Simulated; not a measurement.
Level of theory: DFT PBE, scalar-relativistic, plane waves, PAW. All cells share a 420 eV cutoff and Γ-centred k meshes spaced about 0.3 Å⁻¹ or finer (0.25 for metals, 2π included). No spin polarisation.

Relaxed structures of TeO, with energies over the first row. Coordination counts O atoms around Te (those within 1.25 times the shortest such distance or 1.15 times the sum of covalent radii, 1.27 where that leaves under three; the shortest distance is added where it exceeds 1.18 times the sum of covalent radii; a slash parts the counts of unlike sites).

```
#    form        sites  V (Å³/atom)  coordination  ΔE (meV/atom)
1    Pnma  Te 4c; O 4c         19.8          Te 1              0
2    Pbcm  Te 4d; O 4d         21.0          Te 1             16
3    Cmcm  Te 4c; O 4c         19.7          Te 1             96
4  P4/mmm  Te 1a; O 1b         20.7          Te 2             99
5  P6/mmm  Te 1b; O 1a         20.2          Te 2            166
```

A further structure, relaxed alike:

```cif
data_structure
_symmetry_space_group_name_H-M 'Cmcm'
_symmetry_Int_Tables_number 63
_cell_length_a 3.8423
_cell_length_b 21.0050
_cell_length_c 5.1721
_cell_angle_alpha 90.000
_cell_angle_beta 90.000
_cell_angle_gamma 90.000
_cell_volume 417.43
loop_
_atom_site_label
_atom_site_type_symbol
_atom_site_symmetry_multiplicity
_atom_site_Wyckoff_symbol
_atom_site_fract_x
_atom_site_fract_y
_atom_site_fract_z
_atom_site_occupancy
Te1 Te 4 c 0.00000 0.53065 0.25000 1
Te2 Te 4 c 0.00000 0.71911 0.75000 1
O1 O 8 f 0.00000 0.78917 0.49539 1
```

Problem. Place it among the others.

Solution. It is the lowest, 64 meV/atom below row 1, with space group Cmcm (No. 63) and 26.1 Å³/atom. Counting O atoms around Te, this cell has Te 4 from 4.4 Å/2+4 and row 1 has Te 1. This cell and row 1 both hold Te–Te chains. Te on its first site has 2 Te at 2.89 Å; Te on its second site is surrounded by 2 O at 1.97 Å and 4 O at 2.31 Å; around O lie 1 Te at 1.97 Å and 2 Te at 2.31 Å.

The k mesh leaves some 4 meV/atom of noise in the energy of each metallic cell. No dispersion correction is applied, so the spacing and binding between layers, chains or molecules are poorly described (Cmcm at 26.1 Å³/atom, Pnma, Pbcm, Cmcm at 19.7 Å³/atom), and this can change margins and order among such cells. These runs have no spin–orbit coupling, which can matter for Te. Cells relaxed within their symmetry can be saddle points. Some structure types and database cells were kept out of the candidates from the start, so a known form may be missing.

Timing: 6 of the runs behind this (PBE cell relaxation; inputs of 2 to 8 atoms) needed 88 s to 12 min of wall time each (median 4 min), on 1 to 4 threads of Arm Neoverse N1. Launch command of the longest: `dft run input.yaml --threads 1 --pin off --max-ram 2560MiB --backend cpu --events-out ev --progress --plain --runs-dir out`. The hosts were shared with other jobs. The program was a development build.
